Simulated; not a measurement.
**Calculated with an electronic-structure code: TlBiSe2, settings compared**

input.yaml:

```yaml
crystal:
  lattice:
    - [2.133826, 3.69589, 0.0]
    - [-2.133826, 3.69589, 0.0]
    - [0.0, -2.463927, 7.58121]
  atoms:
    - { symbol: Tl, position: [0.5, 0.5, 0.5] }
    - { symbol: Bi, position: [0.0, 0.0, 0.0] }
    - { symbol: Se, position: [0.2624, 0.2624, 0.7872] }
    - { symbol: Se, position: [0.7376, 0.7376, 0.2128] }
  symmetry: { tolerance: 0.0003 }
kpoints:
  mp_grid: { grid: [5, 5, 5], shift: [0, 0, 0] }
magnetization:
  spin_polarized: false
scf:
  occupations: { method: cold, width: 0.0205 }
hamiltonian:
  pseudopotentials: { kind: paw }
  xc: r2scan
basis:
  ecutwfc: 500
output:
  forces: true
  stress: true
  eigenvalues: true
```

Launch command:

```bash
dft run input.yaml --threads 1 --pin off --max-ram 2560MiB --backend cpu --events-out ev --progress --plain --runs-dir out
```

Origin of the cell: a known structure type with other elements, at an estimated volume, so it need not be a known compound.

Output of this run (shortened):

```
Warning: crystal.lattice misses the space group found at crystal.symmetry.tolerance 3.0e-4 in a digit that the deck types, which is why this is a warning: making the lattice exact moves one o […]
Pseudopotentials: kind: paw
Pseudopotential: Tl, paw, valence charge 13, recommended cutoff 500 eV (meta_gga), Tl.paw
Pseudopotential: Bi, paw, valence charge 15, recommended cutoff 500 eV (meta_gga), Bi.paw
Pseudopotential: Se, paw, valence charge 16, recommended cutoff 500 eV (meta_gga), Se.paw
Functional definition: r2SCAN
  exchange = r2scan_x(k0 = k0, k1 = k1, a1 = a1)
  correlation = r2scan_c
Crystal: 4 atoms, lattice volume = 119.577 Å³
Basis set: ecut = 500 eV, 3069 PW (Γ), exchange–correlation on 128×128×240 points (64 copies of the dense FFT grid, shifted against one another)
Bands: 36, of which v1, the nominal top of the filled ones, is band 30 counted from 1 (29 counted from 0)
[… 12 lines left out …]
Initial density: superposition of atomic densities (neutral atoms: chi_scale 0, normalization atom), corrected by the library's trained network
Functional: x = r2scan, c = r2scan; τ floored in thin density (d = 2e-4 eV/Å³)
SCF iter   1: F=—  HF=-34827.925587 eV  Δρ=5.54e-3  dr2=4.77e-2  dr2_τ=1.06e-2
SCF iter   2: F=—  HF=-34827.924910 eV  S|Δr|=    0.00e0  Δρ=2.23e-3  dr2=6.26e-3  dr2_τ=5.63e-4  defer=31
SCF iter   3: F=—  HF=-34827.924613 eV  S|Δr|=    0.00e0  Δρ=6.92e-4  dr2=6.94e-4  dr2_τ=1.53e-5  defer=12
SCF iter   4: F=—  HF=-34827.924730 eV  S|Δr|=    0.00e0  Δρ=2.70e-4  dr2=5.90e-5  dr2_τ=5.86e-6  defer=12
SCF iter   5: F=—  HF=-34827.924768 eV  S|Δr|=    0.00e0  Δρ=6.76e-5  dr2=4.41e-6  dr2_τ=1.71e-7  defer=12
SCF iter   6: F=—  HF=-34827.924772 eV  S|Δr|=    0.00e0  Δρ=9.72e-6  dr2=1.54e-7  dr2_τ=2.91e-9  defer=12
SCF iter   7: F=-34827.924772 eV  HF=-34827.924772 eV  S|Δr|=    0.00e0  Δρ=3.43e-6  dr2=2.00e-8  dr2_τ=1.11e-9
SCF 1 converged in 7 iterations: F = -34827.924772 eV  dr2 = 2.00e-8
SCF converged after 7 iterations
Stability not checked: this state was not tested for a lower state beside it, because cold or Methfessel-Paxton smearing, or corrected tetrahedra, fill the levels in a way that the test cannot read (fill_not_monotonic; […]
Free energy (F): -34827.924772 eV
Harris-Foulkes:  -34827.924772 eV  (|F-HF|=3.98e-9)
Internal energy: -34827.924772 eV  (E = F + TS)
E sigma→0 (E₀):  -34827.924772 eV
Fermi energy:    8.399226 eV
--- Per-component energies (eV) ---
  E_band       = -935.416303
  E_kinetic    = 870.400058
  E_local      = -7705.504788  (includes V_loc(G=0)·N_el)
  E_nonlocal   = -309.253772
  E_hartree    = 3430.030134
  E_xc         = -557.817722
  E_vxc        = -526.482473  (∫ρ·V_xc dr)
  E_paw        = -24727.829386  (= ΣΔE_a)
  E_vpaw       = -157.826708  (= ΣTr[D̂ρ^β])
  E_aug_tail   = -0.000698  (compensation charges beyond the density's cutoff)
  E_vtau       = 33.194886  (kinetic-family band-sum trace: ∫τ·v_τ [+ j·A + Jᵃ·Aᵃ] dr)
  E_ewald      = -5826.334365
  E_core_change = -1.614232  (= ΣΔE_core)
  E_smearing   = 0.000000  (= −TS)
  Σ components = -34827.924772   (vs F -34827.924772, Δ=0.00e0)
--- Forces (eV/Å), atoms counted from 1 ---
  atom   1  Tl     0.000000     0.000000     0.000000
  atom   2  Bi    -0.000000    -0.000000     0.000000
  atom   3  Se     0.000000     0.000000    -0.242738
  atom   4  Se     0.000000    -0.000000     0.242738
  max |Σ_I F_I| component: 2.78e-17 eV/Å
--- Stress (GPa, compression-positive) ---
        0.686227       0.000000       0.000000
        0.000000       0.686227      -0.000000
       -0.000000      -0.000000       0.801141
  P = ⅓ Tr σ = 0.7245 GPa (7.245 kbar)
```

The same input was run again with these changes:

1. `kpoints.mp_grid.shift` [0, 0, 0] → [0.5, 0.5, 0.5]
2. `scf.lower_state_search` default → "off"; `scf.occupations.method` cold → fermi_dirac; `scf.occupations.width` 0.0205 → 0.001
3. `scf.lower_state_search` default → light; `hamiltonian.xc` r2scan → revpbe
4. `crystal.symmetry` { tolerance: 0.0003 } → { detect: false }

```
 run        end  SCF iterations  P (GPa)  max force component (eV/Å)  moment (μB)  ΔE(σ→0) (meV/atom)
base  converged               7     0.72                       0.243            –                   0
   1  converged               7     0.80                       0.209            –                1.81
   2  converged               7     0.72                       0.243            –                0.00
   3  converged               7     2.94                       0.320            –                   –
   4  converged               7     0.72                       0.243            –                0.00
```

Energies are compared only where functional, datasets, charge and starting cell are the same.

Caveats of the base run: no spin-orbit coupling, though heavy elements are present.

Run 1: the k mesh keeps only part of the crystal's symmetry.
Run 3: forces of this functional can be a tenth off on datasets made under PBE.

The base run took 6.8 s on 1 thread of Intel(R) Xeon(R) 6975P-C (Granite Rapids), on a shared host, peak memory 0.71 GiB, from the program's own first density.
